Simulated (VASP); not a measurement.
Input of a VASP 6.6.1 run:

File INCAR:

```
SYSTEM = CaO
ALGO     = Normal         ! electronic algorithm
DIPOL    = 0.5 0.5 0.500
EDIFF    = 1E-6           ! SCF threshold, eV
EDIFFG   = -0.01          ! ionic threshold
ENCUT    = 520            ! plane-wave cutoff, eV
GGA      = PS             ! functional
IBRION   = 2              ! ionic algorithm
IDIPOL   = 3            
ISIF     = 2              ! what is computed and relaxed
ISMEAR   = 0              ! smearing method
KPAR     = 4            
LASPH    = .True.         ! aspherical terms in the spheres
LCHARG   = .False.        ! write CHGCAR
LDIPOL   = .True.       
LREAL    = .False.        ! projectors in reciprocal space
LWAVE    = .False.        ! write WAVECAR
NELM     = 120            ! most SCF steps
NSW      = 90             ! ionic steps
PREC     = Accurate       ! precision mode
SIGMA    = 0.03           ! smearing width, eV
```

KPOINTS

```
k-points
0
Gamma
  8 6 1
  0 0 0
```

The input POSCAR:

```
CaO
1.0
    3.3763500100      0.0000000000      0.0000000000
    0.0000000000      4.7748800000      0.0000000000
    0.0000000000      0.0000000000     25.8172286400
Ca O
8 8
Direct
    0.0000000000      0.0000000000      0.2711367700
    0.5000000000      0.5000000000      0.3365268200
    0.0000000000      0.0000000000      0.4019168600
    0.5000000000      0.5000000000      0.4673069100
    0.0000000000      0.0000000000      0.5326930900
    0.5000000000      0.5000000000      0.5980831400
    0.0000000000      0.0000000000      0.6634731800
    0.5000000000      0.5000000000      0.7288632300
    0.0000000000      0.5000000000      0.2711367700
    0.5000000000      0.0000000000      0.3365268200
    0.0000000000      0.5000000000      0.4019168600
    0.5000000000      0.0000000000      0.4673069100
    0.0000000000      0.5000000000      0.5326930900
    0.5000000000      0.0000000000      0.5980831400
    0.0000000000      0.5000000000      0.6634731800
    0.5000000000      0.0000000000      0.7288632300
```

Potentials or basis: VASP PAW PBE potentials, release 64 (Ca_sv, O).

The run is started by

```bash
$ cat potpaw_PBE.64/Ca_sv/POTCAR potpaw_PBE.64/O/POTCAR > POTCAR
$ mpirun -np 4 vasp_std > vasp.out
```

Problem. Estimate the band gap on the k mesh.

Solution. 2.37 eV, direct.

Problem. Estimate the energy gained by relaxing.

Solution. 21.6 meV/atom.

Forces on the atoms (eV/Å):
```
Ca   0.000  0.000  0.001
Ca   0.000  0.000 -0.001
Ca   0.000  0.000  0.004
Ca   0.000  0.000  0.008
Ca   0.000  0.000 -0.008
Ca   0.000  0.000 -0.004
Ca   0.000  0.000  0.001
Ca   0.000  0.000 -0.001
O    0.000  0.000  0.003
O    0.000  0.000  0.005
O    0.000  0.000  0.003
O    0.000  0.000 -0.001
O    0.000  0.000  0.001
O    0.000  0.000 -0.003
O    0.000  0.000 -0.005
O    0.000  0.000 -0.003
```

Caveat: the PAW data sets were made with another functional, which shifts forces and pressure a little. A hybrid or GW would open this gap; PBEsol tends to underestimate it.

Cost: the PBEsol relaxation behind this (16 atoms in its input) took 23 min of wall time on 4 MPI ranks of Intel Xeon 6975P-C (Granite Rapids). The host was shared, so the time is rough.
